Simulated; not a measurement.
**La24Tl8C: what a change of scf.mixing.preconditioner does**

All numbers are calculated (PBEsol, no spin polarisation, no spin-orbit coupling; PAW set soft_2, 420 eV, k-mesh 2×2×2 shifted by half a step), not measured. These are the settings of the reference run.

Cell:

```
cell
1.0
     0.0000   -9.9353    0.0000
     9.9353    0.0000    0.0000
     0.0000    0.0000    9.9353
La Tl C
24 8 1
Direct
  0.2505 0.0007 0.2501
  0.2506 0.0067 0.7500
  0.7505 0.9985 0.2500
  0.7504 0.0004 0.7501
  0.2505 0.5003 0.2500
  0.2506 0.4944 0.7500
  0.7506 0.5025 0.2500
  0.7506 0.5006 0.7498
  0.2506 0.2505 0.9999
  0.2506 0.2505 0.5002
  0.7506 0.2505 0.9981
  0.7506 0.2506 0.5020
  0.2507 0.7504 0.0066
  0.2505 0.7505 0.4935
  0.7505 0.7505 0.9998
  0.7506 0.7504 0.5004
  0.4984 0.2506 0.2501
  0.5010 0.2505 0.7502
  0.0027 0.2505 0.2500
  0.0002 0.2506 0.7502
  0.5011 0.7506 0.2501
  0.5061 0.7507 0.7501
  0.0001 0.7506 0.2501
  0.9950 0.7504 0.7501
  0.0011 0.5009 0.5005
  0.0010 0.5010 0.9996
  0.5001 0.5010 0.5005
  0.5001 0.5010 0.9996
  0.0010 0.0001 0.5005
  0.0010 0.0000 0.9996
  0.5001 0.0001 0.5005
  0.5001 0.0001 0.9997
  0.7505 0.2505 0.2501
```

The reference run of this cell is solved again as a single point with these keys changed:

| key | reference run | changed run |
| --- | --- | --- |
| scf.mixing.preconditioner | not typed | resta |

How far do the results move?



```
                                    quantity  reference run  changed run
energy, changed less reference (meV an atom)              0          0.0
                        largest force (eV/Å)           0.01         0.01
                        gap on the mesh (eV)           0.08         0.08
```

The results hardly move, so this setting matters little here, or the typed value is the one that the program takes anyway. It took 13 iterations.

Caveats: a single point, atoms not relaxed again; semilocal functionals make gaps too small and can close them.

Timing: 4 timed runs behind this (inputs of 4 to 33 atoms) took 3.3 s to 1.9 min of wall time each, on 8 threads of Arm Neoverse V2. Of these: PBEsol cell relaxation (4 atoms), 3.3 s; PBEsol single point (32 atoms), 4.1 s; PBEsol relaxation (33 atoms), 1.9 min. Launch command: `dft run input.yaml --threads 8 --pin off --max-ram 14336MiB --backend cpu --events-out ev --progress --plain --runs-dir out`. This isn't a like-for-like benchmark. The hosts were shared with other jobs. The program was a development build.
